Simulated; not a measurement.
A relaxed cell of SnGe₃Te₄ is given with its symmetry left out. The cell was found from a structure generator's guess, not taken from experiment.

All numbers below come from DFT PBE, scalar-relativistic, plane waves, PAW. Cutoff 420 eV, Γ-centred mesh, Gaussian smearing, no spin polarisation.

```cif
data_structure
_symmetry_space_group_name_H-M 'P 1'
_symmetry_Int_Tables_number 1
_cell_length_a 7.4883
_cell_length_b 7.4883
_cell_length_c 4.3200
_cell_angle_alpha 90.000
_cell_angle_beta 90.000
_cell_angle_gamma 109.416
_cell_volume 228.47
loop_
_atom_site_label
_atom_site_type_symbol
_atom_site_fract_x
_atom_site_fract_y
_atom_site_fract_z
_atom_site_occupancy
Sn1 Sn 0.00000 0.00000 0.50000 1
Ge1 Ge 0.00000 0.50000 0.00000 1
Ge2 Ge 0.50000 0.50000 0.50000 1
Ge3 Ge 0.50000 0.00000 0.00000 1
Te1 Te 0.73802 0.73802 0.00000 1
Te2 Te 0.74407 0.25593 0.50000 1
Te3 Te 0.25593 0.74407 0.50000 1
Te4 Te 0.26198 0.26198 0.00000 1
```

Energies over the elements count from the elements' standard structures at the same level, with no fitted energy shifts. The references include grey tin.

(1) What space group does it have?

(2) What is its formation energy per atom?

(3) Is it a metal?

Results:

(1) Cmmm (No. 65), with Sn and Ge ordered on rock salt sites. Conventional cell: a = 8.653 Å, b = 12.224 Å, c = 4.320 Å. Sn has 6 Te at 3.13 Å; around Ge on a site of symmetry 2/m lie 6 Te at 3.06 Å; around Ge on a site of symmetry mmm lie 6 Te at 2.98 Å; Te on a site of symmetry 2mm has 4 Ge at 2.98–3.06 Å and 2 Sn at 3.13 Å; 1 more site not described.

(2) −0.12 eV/atom. Whether it is stable depends on the other phases of the system, which aren't compared here.

(3) There is no gap on the 6×6×10 mesh, but valence and conduction bands meet within 0.015 eV, so at this level it has a zero gap rather than a metal's Fermi surface.

The last run used a 6×6×10 mesh (in the run's order of axes) for its 8-atom cell and Gaussian smearing of 0.10 eV. Spin–orbit coupling, which can matter for Te, is left out. The zero gap may come from the functional, which often closes small gaps, or the cell may be a true semimetal. The reference form of Te is held partly by dispersion forces, which this level lacks. A later test with randomly moved atoms led to a structure 15 meV/atom lower, so this end is a saddle point or a shallow minimum.

Wall-clock times with 8 atoms in the input, where recorded: PBE single point, 2.1 s; PBE cell relaxation, 15 s. They ran on 4 threads of AMD EPYC 9R45 (Zen 5). Launch command: `dft run input.yaml --threads 4 --pin off --max-ram 8192MiB --backend cpu --events-out ev --progress --plain --runs-dir out`. The times give a sense of scale, and aren't a controlled comparison. The hosts were shared, and the program was a development build.
